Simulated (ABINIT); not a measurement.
# CrB (Fm-3m) in ABINIT: settings compared

One crystal, CrB, is run at these levels: LDA-PZ+U, LDA+U; tasks: relaxation of cell and atoms, single point.

Everything below comes from runs of ABINIT 10.8.3 (patched build). Logs are shortened: lines on timing, memory, paths and dates and some standing lists are left out, and cuts for length are marked. The log counts tension as positive stress, the text compression.

### 1 The structure

It takes space group Fm-3m (No. 225, cubic). Conventional cell: a = 4.159 Å, b = 4.159 Å, c = 4.159 Å, α = 90.00°, β = 90.00°, γ = 90.00°. Cr (site symmetry m-3m) has 6 B at 2.08 Å as nearest neighbours. B (site symmetry m-3m) is surrounded by 6 Cr at 2.08 Å.

The cell was built by a generator and needn't be a form met in nature.

### 2 Relaxation of cell and atoms, LDA-PZ+U, collinear spin, ferromagnetic start

Input file run.abi:

```
# Pseudopotentials
pp_dirpath "./"
pseudos "Cr.LDA_PW-JTH.xml, B.LDA_PW-JTH.xml"

# Structure
acell 3*1.0
rprim
     0.0000000000     3.9300256269     3.9300256269
     3.9300256269     0.0000000000     3.9300256269
     3.9300256269     3.9300256269     0.0000000000
ntypat 2
znucl 24 5
natom 2
typat 1 2
chkprim 0
chksymtnons 0
tolsym 1.0e-6
xred
            1/2            1/2            1/2
            0.0            0.0            0.0

# Plane-wave basis
ecut 625.861884 eV
pawecutdg 45.0
pawovlp -1
ecutsm 0.5

# k points
kptopt 1
ngkpt 8 8 8
nshiftk 1
shiftk 0.0 0.0 0.0

# Exchange and correlation
ixc -1009

# Bands and occupations
nband 14
occopt 3
tsmear 0.05 eV

# Spin
nsppol 2
spinat
     0.0000000000     0.0000000000     3.0000000000
     0.0000000000     0.0000000000     0.0000000000

# DFT+U
usepawu 1
lpawu 2 -1
upawu 2.0 0.0 eV
jpawu 0.0 0.0 eV

# SCF cycle
nstep 80
tolvrs 1.0e-10

# Output
iomode 3
prteig 0
prtebands 0
prtwf 0
prtden 0

# Relaxation
ionmov 2
optcell 2
ntime 50
tolmxf 2.0e-5
dilatmx 1.08
```

Potentials or basis: JTH PAW LDA v2.0.

Command:

```sh
$ abinit run.abi > log 2>&1
```

run.abo:

```text
.Version 10.8.3 of ABINIT
 Symmetries : space group Fm -3 m (#225); Bravais cF (face-center cubic)
================================================================================
 Values of the parameters that define the memory need of the present run
     intxc =       0    ionmov =       2      iscf =      17    lmnmax =      18
     lnmax =       6     mgfft =      27  mpssoang =       3    mqgrid =    3001
     natom =       2  nloc_mem =       2    nspden =       2   nspinor =       1
    nsppol =       2      nsym =      48    n1xccc =       1    ntypat =       2
    occopt =       3   xclevel =       1
       mpw =         817          nfft =       19683          nkpt =          29
 PAW method is used; the additional fine FFT grid is defined by:
   mgfftf=        40    nfftf =     64000
================================================================================
================================================================================

--------------------------------------------------------------------------------
------------- Echo of variables that govern the present computation ------------
--------------------------------------------------------------------------------
 -outvars: echo values of preprocessed input variables --------
            acell      1.0000000000E+00  1.0000000000E+00  1.0000000000E+00 Bohr
              amu      5.19961000E+01  1.08110000E+01
          chkprim           0
      chksymtnons           0
          dilatmx      1.08000000E+00
             ecut      2.30000000E+01 Hartree
           ecutsm      5.00000000E-01 Hartree
           ionmov           2
              ixc       -1009
         kptrlatt        8    0    0      0    8    0      0    0    8
          kptrlen      4.44631643E+01
            lpawu           2      -1
            natom           2
            nband          14
            ngfft          27      27      27
          ngfftdg          40      40      40
             nkpt          29
           nspden           2
           nsppol           2
            nstep          80
             nsym          48
            ntime          50
           ntypat           2
           occopt           3
          optcell           2
        pawecutdg      4.50000000E+01 Hartree
          pawovlp     -1.0000000000E+00
           prtden           0
        prtebands           0
           prteig           0
            prtwf           0
            rprim      0.0000000000E+00  3.9300256269E+00  3.9300256269E+00
                       3.9300256269E+00  0.0000000000E+00  3.9300256269E+00
                       3.9300256269E+00  3.9300256269E+00  0.0000000000E+00
          spgroup         225
           spinat      0.0000000000E+00  0.0000000000E+00  3.0000000000E+00
                       0.0000000000E+00  0.0000000000E+00  0.0000000000E+00
           tolmxf      2.00000000E-05
           tolsym      1.00000000E-06
           tolvrs      1.00000000E-10
           tsmear      1.83746611E-03 Hartree
            typat      1  2
            upawu      7.34986444E-02  0.00000000E+00 Hartree
          usepawu           1
           useylm           1
           xangst      2.0796799986E+00  2.0796799986E+00  2.0796799986E+00
                       0.0000000000E+00  0.0000000000E+00  0.0000000000E+00
            xcart      3.9300256269E+00  3.9300256269E+00  3.9300256269E+00
                       0.0000000000E+00  0.0000000000E+00  0.0000000000E+00
             xred      5.0000000000E-01  5.0000000000E-01  5.0000000000E-01
                       0.0000000000E+00  0.0000000000E+00  0.0000000000E+00
            znucl       24.00000    5.00000

================================================================================

 chkinp: Checking input parameters for consistency.

================================================================================
== DATASET  1 ==================================================================

--- !DatasetInfo
iteration_state: {dtset: 1, }
dimensions: {natom: 2, nkpt: 29, mband: 14, nsppol: 2, nspinor: 1, nspden: 2, mpw: 817, }
cutoff_energies: {ecut:  23.0, pawecutdg:  45.0, }
electrons: {nelect:   1.70000000E+01, charge:   0.00000000E+00, occopt:   3.00000000E+00, tsmear:   1.83746611E-03, }
meta: {optdriver: 0, ionmov: 2, optcell: 2, iscf: 17, paral_kgb: 0, }
...

 Real(R)+Recip(G) space primitive vectors, cartesian coordinates (Bohr,Bohr^-1):
 R(1)=  0.0000000  3.9300256  3.9300256  G(1)= -0.1272256  0.1272256  0.1272256
[... 34 lines left out ...]
 Shapefunction is SIN type: shapef(r)=[sin(pi*r/rshp)/(pi*r/rshp)]**2
 Radius for shape functions =  1.40269776
 Compensation charge density is not taken into account in XC energy/potential

   5.21095889E+02                                ecore*ucvol(ha*bohr**3)
--------------------------------------------------------------------------------

 ******************************************
 DFT+U Method used: FLL
 ******************************************

================================================================================

=== [ionmov= 2] Broyden-Fletcher-Goldfarb-Shanno method (forces)
================================================================================

--- Iteration: ( 1/50) Internal Cycle: (1/1)
--------------------------------------------------------------------------------

---SELF-CONSISTENT-FIELD CONVERGENCE--------------------------------------------
[... 543 lines left out ...]
 Difference of energy with previous step (new-old):
           Absolute (Ha)=-5.45922E-08
           Relative     =-6.04442E-10

 At Broyd/MD step   4, gradients are converged :
  max grad (force/stress) = 5.4339E-06 < tolmxf= 2.0000E-05 ha/bohr (free atoms)

================================================================================

 ----iterations are completed or convergence reached----

 Mean square residual over all n,k,spin=   13.488E-08; max=  10.936E-05
 reduced coordinates (array xred) for    2 atoms
       0.500000000000      0.500000000000      0.500000000000
       0.000000000000      0.000000000000      0.000000000000
 rms dE/dt=  0.0000E+00; max dE/dt=  0.0000E+00; dE/dt below (all hartree)
    1       0.000000000000      0.000000000000      0.000000000000
    2       0.000000000000      0.000000000000      0.000000000000

 cartesian coordinates (angstrom) at end:
    1      2.05441428358188     2.05441428358188     2.05441428358188
    2      0.00000000000000     0.00000000000000     0.00000000000000

 cartesian forces (hartree/bohr) at end:
    1     -0.00000000000000    -0.00000000000000    -0.00000000000000
    2     -0.00000000000000    -0.00000000000000    -0.00000000000000
 frms,max,avg= 0.0000000E+00 0.0000000E+00   0.000E+00  0.000E+00  0.000E+00 h/b

 cartesian forces (eV/Angstrom) at end:
    1     -0.00000000000000    -0.00000000000000    -0.00000000000000
    2     -0.00000000000000    -0.00000000000000    -0.00000000000000
 frms,max,avg= 0.0000000E+00 0.0000000E+00   0.000E+00  0.000E+00  0.000E+00 e/A
 length scales=  5.490373517007  5.490373517007  5.490373517007 bohr
              =  2.905380542574  2.905380542574  2.905380542574 angstroms
 Fermi (or HOMO) energy (hartree) =   0.38805   Average Vxc (hartree)=  -0.48722
 Magnetization (Bohr magneton)=  2.28433254E-06
 Total spin up =  8.49999886E+00   Total spin down =  8.50000114E+00
 Eigenvalues (hartree) for nkpt=  29  k points, SPIN UP:
 kpt#   1, nband= 14, wtk=  0.00195, kpt=  0.0000  0.0000  0.0000 (reduced coord)
  -2.24365   -1.19854   -1.19854   -1.19854   -0.05863    0.33882    0.33882    0.33882
   0.36128    0.36128    0.54197    0.54197    0.54197    0.93389
      occupation numbers for kpt#   1
   1.00000    1.00000    1.00000    1.00000    1.00000    1.00000    1.00000    1.00000
   1.00000    1.00000    0.00000    0.00000    0.00000    0.00000
 prteigrs : prtvol=0 or 1, do not print more k-points.

 Eigenvalues (hartree) for nkpt=  29  k points, SPIN DOWN:
 kpt#   1, nband= 14, wtk=  0.00195, kpt=  0.0000  0.0000  0.0000 (reduced coord)
  -2.24365   -1.19854   -1.19854   -1.19854   -0.05863    0.33882    0.33882    0.33882
   0.36128    0.36128    0.54197    0.54197    0.54197    0.93389
      occupation numbers for kpt#   1
   1.00000    1.00000    1.00000    1.00000    1.00000    1.00000    1.00000    1.00000
   1.00000    1.00000    0.00000    0.00000    0.00000    0.00000
 prteigrs : prtvol=0 or 1, do not print more k-points.

--- !EnergyTerms
iteration_state     : {dtset: 1, itime: 4, icycle: 1, }
comment             : Components of total free energy in Hartree
kinetic             :  1.74058555824520E+01
hartree             :  1.86938392290434E+01
xc                  : -5.95845231010149E+00
Ewald energy        : -6.64193589739264E+01
psp_core            :  4.45273625285395E+00
local_psp           : -5.29463392872807E+01
PAW spherical_terms : -5.54624537443962E+00
internal            : -9.03179648813988E+01
'-kT*entropy'       : -4.17286392608071E-04
total_energy        : -9.03183821677914E+01
total_energy_eV     : -2.45768838227989E+03
...

--- !EnergyTermsDC
iteration_state     : {dtset: 1, itime: 4, icycle: 1, }
comment             : '"Double-counting" decomposition of free energy'
band_energy         : -9.63098066315846E+00
Ewald energy        : -6.64193589739264E+01
psp_core            :  4.45273625285395E+00
xc_dc               : -1.69233318633935E+01
PAW spherical_terms : -1.79703053057330E+00
internal            : -9.03179657781977E+01
'-kT*entropy'       : -4.17286392608071E-04
total_energy_dc     : -9.03183830645903E+01
total_energy_dc_eV  : -2.45768840668303E+03
...

--- !EnergyTermsWithPAWCore
iteration_state     : {dtset: 1, itime: 4, icycle: 1, }
comment             : 'Components of total free energy, including PAW core contributions'
Total energy        : -1.07340944668110E+03
Total energy DC     : -1.07340944757790E+03
Total energy (eV)   : -2.92089590537243E+04
Total energy DC (eV): -2.92089590781274E+04
...

 Cartesian components of stress tensor (hartree/bohr^3)
  sigma(1 1)=  5.43390717E-08  sigma(3 2)=  0.00000000E+00
  sigma(2 2)=  5.43390717E-08  sigma(3 1)=  0.00000000E+00
  sigma(3 3)=  5.43390717E-08  sigma(2 1)=  0.00000000E+00

-Cartesian components of stress tensor (GPa)         [Pressure= -1.5987E-03 GPa]
- sigma(1 1)=  1.59871068E-03  sigma(3 2)=  0.00000000E+00
- sigma(2 2)=  1.59871068E-03  sigma(3 1)=  0.00000000E+00
- sigma(3 3)=  1.59871068E-03  sigma(2 1)=  0.00000000E+00

== END DATASET(S) ==============================================================
================================================================================

 -outvars: echo values of variables after computation  --------
            acell      5.4903735170E+00  5.4903735170E+00  5.4903735170E+00 Bohr
           etotal     -9.0318383065E+01
            fcart     -0.0000000000E+00 -0.0000000000E+00 -0.0000000000E+00
                      -0.0000000000E+00 -0.0000000000E+00 -0.0000000000E+00
            rprim      0.0000000000E+00  7.0710678119E-01  7.0710678119E-01
                       7.0710678119E-01  0.0000000000E+00  7.0710678119E-01
                       7.0710678119E-01  7.0710678119E-01  0.0000000000E+00
           strten      5.4339071694E-08  5.4339071708E-08  5.4339071701E-08
                       0.0000000000E+00  0.0000000000E+00  0.0000000000E+00
           xangst      2.0544142836E+00  2.0544142836E+00  2.0544142836E+00
                       0.0000000000E+00  0.0000000000E+00  0.0000000000E+00
             xred      5.0000000000E-01  5.0000000000E-01  5.0000000000E-01
                       0.0000000000E+00  0.0000000000E+00  0.0000000000E+00
 Calculation completed.
```

It took 2.3 min on 1 thread of Arm Neoverse V1, shared host; peak memory 0.11 GiB.

What came out:

| Item | Value |
| --- | --- |
| Free energy | -2457.6884 eV |
| Relaxed volume | 8.67 Å³/atom |
| Relaxed cell | a = 2.905 Å, b = 2.905 Å, c = 2.905 Å, α = 60.00°, β = 60.00°, γ = 60.00° |
| Space group after relaxing (to 0.05 Å) | Fm-3m (No. 225) |
| Energy gained by relaxing | 10.0 meV/atom |
| Ionic steps | 4 |
| Pressure after relaxing | 0.0 GPa |
| Band gap on the k mesh | none (metal or under the smearing width) |
| Net moment | 0.00 μB per cell |

Step by step:
| step | energy change (eV) | largest force (eV/Å) | pressure (GPa) | volume (Å³) |
| --- | --- | --- | --- | --- |
| 1 | 0.0000 | 0.0000 | -9.66 | 17.99 |
| 2 | -0.0193 | 0.0000 | -1.95 | 17.46 |
| 3 | -0.0200 | 0.0000 | 0.09 | 17.34 |
| 4 | -0.0200 | 0.0000 | 0.00 | 17.34 |

Final structure:
```xyz
2
Lattice="0.0000 2.0544 2.0544 2.0544 0.0000 2.0544 2.0544 2.0544 0.0000" Properties=species:S:1:pos:R:3 pbc="T T T"
Cr    2.0544    2.0544    2.0544
B     0.0000    0.0000    0.0000
```

Caveat: the starting moments collapsed, and a magnetic state may lie lower; the U is typed as a test and isn't derived for this compound. The state reached can hang on the start; a lower one may exist.

(Part 1 of 2 ends here.)
